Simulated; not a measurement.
The calculation used DFT PBE, scalar-relativistic, plane waves, PAW. All cells share a 420 eV cutoff and Γ-centred k meshes spaced at most about 0.3 Å⁻¹ (about 0.25 or finer for metals, 2π included). No spin polarisation.

All energies are static (0 K, no zero-point motion).

Two relaxed structures of Zn5BiO:

A.

```
CELL_PARAMETERS angstrom
0.00000 4.06205 4.06205
4.06205 0.00000 4.06205
4.06205 4.06205 0.00000
ATOMIC_POSITIONS crystal
Zn 0.08236 0.63921 0.63921
Zn 0.63921 0.63921 0.63921
Zn 0.63921 0.63921 0.08236
Zn 0.63921 0.08236 0.63921
Zn 0.25000 0.25000 0.25000
Bi 0.00000 0.00000 0.00000
O 0.50000 0.50000 0.50000
```

B.

```
CELL_PARAMETERS angstrom
5.39714 0.00000 0.00000
-2.69857 4.67406 0.00000
0.00000 0.00000 5.41991
ATOMIC_POSITIONS crystal
Zn 0.33333 0.66667 0.94231
Zn 0.15976 0.84024 0.35217
Zn 0.15976 0.31953 0.35217
Zn 0.68047 0.84024 0.35217
Zn 0.66667 0.33333 0.28337
Bi 0.00000 0.00000 0.85799
O 0.33333 0.66667 0.57648
```

Question: Which is lower in energy, and by how much?

Answer: B is lower, by 11 meV/atom. A has space group F-43m (No. 216), 19.2 Å³/atom and no gap on its mesh; B has space group P3m1 (No. 156), 19.5 Å³/atom and no gap. Counting Bi or Zn atoms around O (for each partner element, those within 1.25 times its shortest distance or 1.15 times the sum of covalent radii, where it is the nearest in units of that sum or under 1.3), A and B both have O 4. Both come from invented guesses. The lowest form computed isn't among them: it has space group P3m1 (No. 156), 18.1 Å³/atom and lies 80 meV/atom below the best shown.

For metals, differences of a few meV/atom aren't resolved. These runs have no spin–orbit coupling, which can matter for Bi. Cells relaxed within their symmetry can be saddle points. Some candidate types were left out of the draw beforehand, so a known form may be missing.
